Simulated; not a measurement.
RuRh from its elements: all-electron against pseudopotential results

```
CELL_PARAMETERS angstrom
2.72318 0.00000 0.00000
-1.36159 2.35834 0.00000
0.00000 0.00000 4.32856
ATOMIC_POSITIONS crystal
Ru 0.00000 0.00000 0.50000
Rh 0.66667 0.33333 0.00000
```

The cell comes from a relaxation on PAW files under the same functional, begun from a database entry that needn't be the ground state.

All numbers are PBE results (scalar-relativistic) from the program, with a Γ-centred 17×17×10 k mesh, Fermi–Dirac smearing of 0.05 eV, no spin polarisation. Methods: LAPW: all electrons, basis error target 0.5 meV/atom; PAW: frozen-core files, cutoff 420 eV; crystal datasets: all electrons, by PAW datasets that the program makes for each cell.

The elements are taken as Rh fcc, Ru hcp, each relaxed on PAW files under the same functional and computed by the same method as the compound; zero-point and thermal terms are left out.

Problem. What is the formation energy by LAPW, and how far do the other methods lie from it?

Solution. 0.025 eV/atom; PAW -0.1 meV/atom; crystal datasets -0.1 meV/atom. The compound is unstable against these elements; other compounds of the system weren't compared.

Problem. Give the LAPW value for one formula unit in kJ/mol.

Solution. 0.025 eV/atom × 2 atoms × 96.485 kJ/(mol·eV) = 4.8 kJ/mol, at zero temperature and without zero-point motion.

Problem. How does the cell move when LAPW relaxes it further?

Solution. The volume goes from 13.899 to 13.895 Å³/atom (-0.03 %).

Timing: 4 timed runs behind this (inputs of 2 atoms) needed 5.5 s to 2.2 min of wall time each, on 2 threads of Intel Xeon Platinum 8488C (Sapphire Rapids). Launch command: `dft run input.yaml --threads 2 --pin off --max-ram 5120MiB --backend cpu --events-out ev --progress --plain --runs-dir out`. The hosts were shared, so the times are rough. The program was a development build.
